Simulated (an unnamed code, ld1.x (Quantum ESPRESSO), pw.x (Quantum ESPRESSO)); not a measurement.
# From atom to crystal: ultrasoft potential for Al (Z = 13)

aluminium (Al), ultrasoft, made with ld1.x (Quantum ESPRESSO) 7.5 (LDA (PW92), scalar-relativistic). Core [Ne], reference 3s2 3p1. Waves: 3s (bound): rcut 1.30, rcutus 1.80 bohr; 3s channel at 4.2 Ry: rcut 1.30, rcutus 1.80 bohr; 3p (bound): rcut 2.30, rcutus 2.50 bohr; 3p channel at 0.55 Ry: rcut 2.30, rcutus 2.50 bohr; 3d channel at 0.15 Ry: rcut 1.95, rcutus 2.05 bohr; 3d channel at 2.35 Ry: rcut 1.95, rcutus 2.05 bohr. Local part: all-electron potential smoothed inside 1.80 bohr (lloc = -1). Core correction: a·sin(br)/r model core inside 1.40 bohr. Augmentation charge: built from norm-conserving waves at rcut, not smoothed further.

Atomic tests: cutoffs needed: 10 Ry and 12 Ry (the cutoffs (Ry, on a coarse ladder) from which the occupation-weighted sum of valence levels, in a spherical-Bessel basis at the reference potential, stays within 10 and 1 mRy of its value at 400 Ry); ghost test: no extra level below or beside the all-electron valence levels (s, p, d, f tested) (spherical-Bessel basis up to 400 Ry, 20 bohr box); largest excitation error: -18 meV (all-electron minus pseudo) for 3s0 3p3, out of 7 test configurations.

Crystal test: sc Al in pw.x 7.5, no spin, 12³ k-points, Fermi–Dirac smearing 0.01 Ry, cutoffs 40/600 Ry. The reference is all-electron LAPW (unnamed code) with the same functional, mesh and smearing; V0 and B0 come from Birch–Murnaghan fits to the pressures at five volumes. Errors are pseudo minus all-electron; Δ is the rms difference of the E(V) curves that follow from these fits, minima aligned, over ±6 % about the mean V0. Mesh and smearing are coarse, so the numbers serve the comparison and aren't converged zero-temperature values; the lattice is a test structure that the element need not adopt.

| V (Å³/atom) | P all-electron (GPa) | P pseudo (GPa) |
| --- | --- | --- |
| 18.267 | 3.82 | 3.55 |
| 18.747 | 1.93 | 1.69 |
| 19.228 | 0.27 | 0.06 |
| 19.709 | -1.18 | -1.36 |
| 20.189 | -2.45 | -2.62 |

All-electron: a0 = 2.683 Å (V0 = 19.31 Å³/atom), B0 = 60.7 GPa.

Pseudopotential: mean pressure error (GPa): -0.21; a0 (Å): 2.680; a0 error (%): -0.11; B0 error (%): -0.2; Δ (meV/atom): 0.9.

Question: At the middle volume, how do free energy and pressure move when the wave cutoff is lowered (ecutrho held at 600 Ry)?

Answer:

```json
{"cutoff (Ry)": "18", "shift of F (meV/atom)": "+5.1", "shift of P (GPa)": "-0.05"}
{"cutoff (Ry)": "24", "shift of F (meV/atom)": "+1.0", "shift of P (GPa)": "-0.03"}
{"cutoff (Ry)": "32", "shift of F (meV/atom)": "+0.3", "shift of P (GPa)": "+0.01"}
```

Input at the middle volume:

```
&control
  calculation='scf', prefix='x', pseudo_dir='./', outdir='./tmp', tstress=.true., disk_io='none'
/
&system
  ibrav=0, nat=1, ntyp=1, ecutwfc=40, ecutrho=600, nbnd=8,
  occupations='smearing', smearing='fd', degauss=0.01
/
&electrons
  conv_thr=1e-09, mixing_beta=0.4, electron_maxstep=70
/
ATOMIC_SPECIES
Al 1.0 Al.UPF
CELL_PARAMETERS angstrom
  2.67903284 0.00000000 0.00000000
  0.00000000 2.67903284 0.00000000
  0.00000000 0.00000000 2.67903284
ATOMIC_POSITIONS crystal
Al 0.0000 0.0000 0.0000
K_POINTS automatic
12 12 12 0 0 0
```

```bash
pw.x < Al.scf.in > Al.scf.out
```

Lines of the output:

```
Message from routine setup:
     using ibrav=0 with symmetry is DISCOURAGED, use correct ibrav instead
     lattice parameter (alat)  =       5.0626  a.u.
     unit-cell volume          =     129.7570 (a.u.)^3
     number of electrons       =         3.00
     number of Kohn-Sham states=            8
     kinetic-energy cutoff     =      40.0000  Ry
     charge density cutoff     =     600.0000  Ry
     scf convergence threshold =      1.0E-09
     Exchange-correlation= PW
     number of k points=    84  Fermi-Dirac smearing, width (Ry)=  0.0100
     iteration #  1     ecut=    40.00 Ry     beta= 0.40
     total energy              =      -5.00284088 Ry
     estimated scf accuracy    <       0.00281956 Ry
     iteration #  2     ecut=    40.00 Ry     beta= 0.40
     total energy              =      -5.00257776 Ry
     estimated scf accuracy    <       0.00089567 Ry
     iteration #  3     ecut=    40.00 Ry     beta= 0.40
     total energy              =      -5.00262250 Ry
     estimated scf accuracy    <       0.00001099 Ry
     iteration #  4     ecut=    40.00 Ry     beta= 0.40
     total energy              =      -5.00262284 Ry
     estimated scf accuracy    <       0.00000002 Ry
     iteration #  5     ecut=    40.00 Ry     beta= 0.40
     the Fermi energy is     5.7747 ev
!    total energy              =      -5.00262285 Ry
     estimated scf accuracy    <          2.8E-10 Ry
     smearing contrib. (-TS)   =      -0.00224599 Ry
     The total energy is F=E-TS. E is the sum of the following terms:
     one-electron contribution =       2.51021245 Ry
     hartree contribution      =       0.03096505 Ry
     xc contribution           =      -2.49760779 Ry
     ewald contribution        =      -5.04394657 Ry
     convergence has been achieved in   5 iterations
          total   stress  (Ry/bohr**3)                   (kbar)     P=        0.63
     Message from routine punch:
     Nothing written, as per user request (disk_io='none')
```

The run at the middle volume (84 k-points, 5 iterations) took about 8 s on one core of a shared host (Intel(R) Xeon(R) Platinum 8488C, 96 threads, 744 GiB, load 198).
